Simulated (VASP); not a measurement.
# BaS: excitons of finite momentum

BaS, Fm-3m (no. 225), 2 atoms in the cell. PBE, G0W0 and BSE; PAW potentials Ba_sv_GW, S_GW (PBE set).

GW step before the BSE: G0W0.

## Input

INCAR.step1:
```
EDIFF = 1E-8 ; ENCUT = 260
ISMEAR = 0 ; KPAR = 4
LASPH = T ; LCHARG = F
LWAVE = T ; PREC = Accurate
SIGMA = 0.02
```

INCAR.step2, as INCAR.step1 but for:
```
- EDIFF = 1E-8
+ ALGO = Exact
+ EDIFF = 1E-7
+ ISTART = 1
+ LOPTICS = T
+ NBANDS = 68
+ NEDOS = 2000
+ NELM = 1
```

INCAR.step3:
```
ALGO = EVGW0 ; ENCUT = 260
ENCUTGW = 120 ; ISMEAR = 0
ISTART = 1 ; KPAR = 4
LASPH = T ; LCHARG = F
LWAVE = T ; NBANDS = 68
NBANDSGW = 24 ; NELMGW = 1
NOMEGA = 48 ; PREC = Accurate
PRECFOCK = Fast ; SIGMA = 0.02
```

INCAR.step4:
```
ALGO = BSE ; ANTIRES = 2
CSHIFT = 0.15 ; ENCUT = 260
ENCUTGW = 120 ; IBSE = 2
ISMEAR = 0 ; ISTART = 1
KPAR = 4 ; KPOINT_BSE = 1
LASPH = T ; LCHARG = F
LWAVE = F ; NBANDS = 68
NBANDSO = 4 ; NBANDSV = 4
NBSEEIG = 4 ; NOMEGA = 1000
OMEGAMAX = 25 ; PREC = Accurate
PRECFOCK = Fast ; SIGMA = 0.02
```

INCAR.step5, as INCAR.step4 but for:
```
- KPOINT_BSE = 1
+ KPOINT_BSE = 2
```

INCAR.step6 to INCAR.step11 change the same tag again: KPOINT_BSE = 3, 4, 5, 6, 7, 8.

KPOINTS:
```
k-points
0
Gamma
  4 4 4
```

POSCAR:
```
BaS
1.0
    0.0000000000      3.1937500000      3.1937500000
    3.1937500000      0.0000000000      3.1937500000
    3.1937500000      3.1937500000      0.0000000000
Ba S
1 1
Direct
    0.0000000000      0.0000000000      0.0000000000
    0.5000000000      0.5000000000      0.5000000000
```

Commands (each step's output is kept before the next begins):
```
cat potpaw_PBE.64/Ba_sv_GW/POTCAR potpaw_PBE.64/S_GW/POTCAR > POTCAR
cp INCAR.step1 INCAR
mpirun -np 4 vasp_std > vasp.out
cp INCAR.step2 INCAR
mpirun -np 4 vasp_std > vasp.out
cp INCAR.step3 INCAR
mpirun -np 4 vasp_std > vasp.out
cp INCAR.step4 INCAR
mpirun -np 4 vasp_std > vasp.out
cp INCAR.step5 INCAR
mpirun -np 4 vasp_std > vasp.out
cp INCAR.step6 INCAR
mpirun -np 4 vasp_std > vasp.out
cp INCAR.step7 INCAR
mpirun -np 4 vasp_std > vasp.out
cp INCAR.step8 INCAR
mpirun -np 4 vasp_std > vasp.out
cp INCAR.step9 INCAR
mpirun -np 4 vasp_std > vasp.out
cp INCAR.step10 INCAR
mpirun -np 4 vasp_std > vasp.out
cp INCAR.step11 INCAR
mpirun -np 4 vasp_std > vasp.out
```

## Result

- Direct quasiparticle gap on the mesh (eV): 3.46
- Direct Kohn-Sham gap on the mesh (eV): 2.31

One ground state, settings moved in the last step alone:

| Settings | q (reciprocal lattice) | ε at zero frequency | First excitation (eV) | First bright (eV) | Time (s) |
|---|---|---|---|---|---|
| q point 1 | 0.000 0.000 0.000 | 3.77 | 2.882 | 2.897 | 5 |
| q point 2 | 0.250 0.000 0.000 | 2.78 | 3.386 | 3.542 | 5 |
| q point 3 | 0.500 0.000 0.000 | 1.79 | 3.816 | 3.819 | 5 |
| q point 4 | 0.250 0.250 0.000 | 2.39 | 2.921 | 3.327 | 4 |
| q point 5 | 0.500 0.250 0.000 | 1.86 | 3.373 | 3.380 | 4 |
| q point 6 | -0.250 0.250 0.000 | 2.11 | 3.225 | 3.252 | 5 |
| q point 7 | 0.500 0.500 0.000 | 1.50 | 2.754 | 3.346 | 5 |
| q point 8 | -0.250 0.500 0.250 | 1.49 | 2.919 | 2.921 | 5 |

Make-up of the lowest excitation at q = 0 on this mesh, one of several of nearly equal energy, so its shares depend on the choice among them:

| k point | From band | To band | Share |
|---|---|---|---|
| 0.500 0.000 0.500 | 8 | 9 | 0.25 |
| 0.500 0.500 0.000 | 8 | 9 | 0.24 |
| 0.000 0.500 0.500 | 8 | 9 | 0.24 |
| 0.000 0.500 0.500 | 7 | 9 | 0.08 |
| 0.500 0.500 0.000 | 7 | 9 | 0.08 |
| 0.500 0.000 0.500 | 7 | 9 | 0.08 |

Limits: The 4×4×4 mesh is coarse for a spectrum: peaks stand apart that a denser mesh merges, and ε at zero frequency comes out too high; spin-orbit coupling is left out, which can matter with atoms this heavy; bands, mesh and cutoff of the G0W0 step are small, so absolute energies aren't converged; the pairs hold 4 valence and 4 conduction bands, and what lies beyond is missing from ε; on so coarse a mesh the pull between electron and hole comes out too strong, so excitations lie too far below the gap.

VASP 6.6.1 took 61 s on 4 cores (Intel Xeon 6975P-C (Granite Rapids)), a shared host.
